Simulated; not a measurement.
Computed with DFT PBE, scalar-relativistic, plane waves, PAW. All cells share a 420 eV cutoff and Γ-centred k meshes spaced at most about 0.3 Å⁻¹ (about 0.25 or finer for metals, 2π included). No spin polarisation.

Temperature and zero-point effects are left out.

Question: Order these relaxed structures of Hf₂TaN₄ by energy, lowest first, with the energy over the lowest of them.
A.

```cif
data_structure
_symmetry_space_group_name_H-M 'P3m1'
_symmetry_Int_Tables_number 156
_cell_length_a 3.4601
_cell_length_b 3.4601
_cell_length_c 8.9549
_cell_angle_alpha 90.000
_cell_angle_beta 90.000
_cell_angle_gamma 120.000
_cell_volume 92.85
loop_
_atom_site_label
_atom_site_type_symbol
_atom_site_symmetry_multiplicity
_atom_site_Wyckoff_symbol
_atom_site_fract_x
_atom_site_fract_y
_atom_site_fract_z
_atom_site_occupancy
Hf1 Hf 1 c 0.66667 0.33333 0.38486 1
Hf2 Hf 1 b 0.33333 0.66667 0.04083 1
Ta1 Ta 1 a 0.00000 0.00000 0.72469 1
N1 N 1 b 0.33333 0.66667 0.75710 1
N2 N 1 b 0.33333 0.66667 0.27158 1
N3 N 1 a 0.00000 0.00000 0.50483 1
N4 N 1 a 0.00000 0.00000 0.98411 1
```

B.

```cif
data_structure
_symmetry_space_group_name_H-M 'C2/m'
_symmetry_Int_Tables_number 12
_cell_length_a 10.2751
_cell_length_b 3.1650
_cell_length_c 5.6299
_cell_angle_alpha 90.000
_cell_angle_beta 105.986
_cell_angle_gamma 90.000
_cell_volume 176.01
loop_
_atom_site_label
_atom_site_type_symbol
_atom_site_symmetry_multiplicity
_atom_site_Wyckoff_symbol
_atom_site_fract_x
_atom_site_fract_y
_atom_site_fract_z
_atom_site_occupancy
Hf1 Hf 4 i 0.72089 0.50000 0.22693 1
Ta1 Ta 2 c 0.00000 0.00000 0.50000 1
N1 N 4 i 0.64386 0.50000 0.83830 1
N2 N 4 i 0.61946 0.00000 0.38802 1
```

Answer: B (0 meV/atom), A (85 meV/atom). Forms: B C2/m; A P3m1. Counting N atoms around Hf and Ta (those within 1.25 times the shortest such distance or 1.15 times the sum of covalent radii; a plus sign parts nearer from farther groups; a slash parts the counts of unlike sites): B has Hf 6, Ta 6; A has Hf 4+1/6, Ta 4+1. Both come from invented guesses.

Spin–orbit coupling, which can matter for Hf and Ta, is left out. A magnetic state wasn't ruled out in cells without spin, among them C2/m, P3m1. Cells relaxed within their symmetry can be saddle points. Some types were kept out of the candidates beforehand, so the set may lack a known form.
